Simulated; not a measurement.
## Run, MoH2Cl2O3

The input, for the program (plane waves, PAW):

```yaml
crystal:
  lattice:
    - [9.282424, 0.0, 0.0]
    - [0.0, 3.912094, 0.0]
    - [0.0, 0.0, 6.952264]
  atoms:
    - { symbol: H, position: [0.117324, 0.215257, 0.041424] }
    - { symbol: H, position: [0.382676, 0.784743, 0.541424] }
    - { symbol: H, position: [0.882676, 0.215257, 0.041424] }
    - { symbol: H, position: [0.617324, 0.784743, 0.541424] }
    - { symbol: Cl, position: [0.2487, 0.2325, 0.1954] }
    - { symbol: Cl, position: [0.2513, 0.7675, 0.6954] }
    - { symbol: Cl, position: [0.7513, 0.2325, 0.1954] }
    - { symbol: Cl, position: [0.7487, 0.7675, 0.6954] }
    - { symbol: O, position: [0.0, 0.748, 0.213] }
    - { symbol: O, position: [0.5, 0.252, 0.713] }
    - { symbol: O, position: [0.0, 0.274, 0.49] }
    - { symbol: O, position: [0.5, 0.726, 0.99] }
    - { symbol: O, position: [0.0, 0.256, 0.919] }
    - { symbol: O, position: [0.5, 0.744, 0.419] }
    - { symbol: Mo, position: [0.0, 0.3215, 0.25] }
    - { symbol: Mo, position: [0.5, 0.6785, 0.75] }
  symmetry: { tolerance: 0.0003 }
kpoints:
  mp_grid: { grid: [4, 9, 5], shift: [0, 0, 0] }
magnetization:
  spin_polarized: false
scf:
  occupations: { method: fermi_dirac }
  lower_state_search: "off"
  max_iter: 200
hamiltonian:
  pseudopotentials: { kind: paw }
  xc: pbe
basis:
  ecutwfc: 420
  fft_grid_basis: typed
output:
  forces: true
  stress: true
  eigenvalues: true
  populations: true
  elf: true
  write_potential: true
  volumetric_format: npy
  dos:
    e_range: [-12, 8]
    de: 0.05
    projected: { site_lists: { Cl: [Cl], H: [H], Mo: [Mo], O: [O] } }
checkpoint:
  read: saved_state
```

The run starts from an earlier solution of this cell. 

Parts of the output:

```
Pseudopotentials: kind: paw
Pseudopotential: H, paw, valence charge 1, recommended cutoff 420 eV (normal), H.paw
Pseudopotential: Cl, paw, valence charge 7, recommended cutoff 420 eV (normal), Cl.paw
Pseudopotential: O, paw, valence charge 6, recommended cutoff 420 eV (normal), O.paw
Pseudopotential: Mo, paw, valence charge 14, recommended cutoff 420 eV (normal), Mo.paw
Functional definition: PBE
  exchange = pbe_x(kappa = kappa, mu = beta*pi^2/3)
  correlation = pbe_c(beta = beta)
Crystal: 16 atoms, lattice volume = 252.463 Å³
Basis set: ecut = 420 eV, 4981 PW (Γ), exchange–correlation on 128×54×96 points (8 copies of the dense FFT grid, shifted against one another)
Bands: 64, of which v1, the nominal top of the filled ones, is band 48 counted from 1 (47 counted from 0)
Symmetry: 4 space group operations
Space group: Pmn21 (ITA 31), of the structure as read, at distance tolerance 1.9e-3 Å
k-points: 45 of 180 (time reversal used)
Initial density: read from a saved state, or passed on in memory by an earlier SCF of this step, an earlier step, the calling program or the single point that the run made first
Functional: x = pbe(κ = 0.804, μ = 0.2195), c = pbe(β = 0.0667)
SCF iter   1: F=—  Δρ=6.48e-4  dr2=1.45e-3
SCF iter   2: F=—  Δρ=4.91e-4  dr2=4.82e-4
SCF iter   3: F=—  Δρ=2.23e-4  dr2=1.38e-4
SCF iter   4: F=—  Δρ=1.08e-4  dr2=4.09e-5
SCF iter   5: F=—  Δρ=5.14e-5  dr2=9.37e-6
SCF iter   6: F=—  Δρ=2.49e-5  dr2=9.00e-7
SCF iter   7: F=—  Δρ=1.03e-5  dr2=2.02e-7
SCF iter   8: F=-17694.9763 eV  Δρ=4.95e-6  dr2=5.58e-8
Free energy (F): -17694.9763 eV
Harris-Foulkes:  -17694.9763 eV  (|F-HF|=5.47e-8)
Internal energy: -17694.9687 eV  (E = F + TS)
E sigma→0 (E₀):  -17694.9725 eV
Entropy (-TS):   -0.0076 eV (-0.475 meV/atom)
Fermi energy:    3.2981 eV
--- Forces (eV/Å), atoms counted from 1 ---
  atom   1  H     -1.0478    -0.1333    -3.6684
  atom   2  H      1.0478     0.1333    -3.6684
  atom   3  H      1.0478    -0.1333    -3.6684
  atom   4  H     -1.0478     0.1333    -3.6684
  atom   5  Cl     0.3570    -0.1346     0.2119
  atom   6  Cl    -0.3570     0.1346     0.2119
  atom   7  Cl    -0.3570    -0.1346     0.2119
  atom   8  Cl     0.3570     0.1346     0.2119
  atom   9  O      0.0000     2.1882     0.3763
  atom  10  O      0.0000    -2.1882     0.3763
  atom  11  O      0.0000    -0.2424     0.7939
  atom  12  O      0.0000     0.2424     0.7939
  atom  13  O      0.0000    -0.7862     4.6862
  atom  14  O      0.0000     0.7862     4.6862
  atom  15  Mo     0.0000    -0.6278     1.0566
  atom  16  Mo     0.0000     0.6278     1.0566
--- Stress (GPa, compression-positive) ---
        0.1288       0.0000       0.0000
        0.0000       7.3788       0.0000
        0.0000       0.0000       2.9768
  P = ⅓ Tr σ = 3.4948 GPa (34.948 kbar)
```

Origin: a database entry at a rescaled volume. Caveats: forces this large suggest misplaced atoms in the database entry; atoms or cell far from equilibrium.

The run behind this (16 atoms in its input) needed 85 s (wall time) on one thread (processor not recorded). The program was a development build.
